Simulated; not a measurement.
# Structures of Pt₃F: which is lowest?

Plane-wave DFT with scalar-relativistic PAW potentials, cutoff 420 eV, Γ-centred meshes chosen by cell and gap, Gaussian smearing with energies taken to zero width. Every cell was relaxed (cell and atoms) in a run of its own, within the symmetry of its start. Functional: PBE.

Relaxed structures (starts from databases or built by putting these elements on another compound's sites):
A. Fm-3m, 4 atoms in the computed cell, a = 6.171 Å; sites (symmetry × multiplicity) Pt -43m × 8 + m-3m × 4, F m-3m × 4; start: built
B. I4/mmm, 4 atoms in the computed cell, a = 4.032 Å, c = 7.176 Å; sites (symmetry × multiplicity) Pt -4m2 × 4 + 4/mmm × 2, F 4/mmm × 2; start: built

Task: Rank them by energy. Could pressure change the order?

Result:
```csv
structure,group,E − E(lowest) (meV/atom),V (Å³/atom),gap on mesh (eV)
B,I4/mmm,0.0,14.58,0.00
A,Fm-3m,14.6,14.68,0.00
```

B is lowest, 15 meV/atom under A. The lowest is also the densest of these, so pressure wouldn't bring one of the others in at first order. Other structures may lie lower than all of these, and vibrations aren't counted.

Spin-orbit coupling is left out, which matters for the bands of heavy elements. Spin polarisation was left out, and a magnetic state may lie lower.

Time and hardware: of two timed runs behind this (PBE cell relaxation; inputs of 4 atoms), the shorter took 38 s of wall time and the longer 2.3 min, on one thread of Intel Xeon Platinum 8259CL (Skylake/Cascade Lake). The hosts were shared, so the times are rough. The program was a development build.
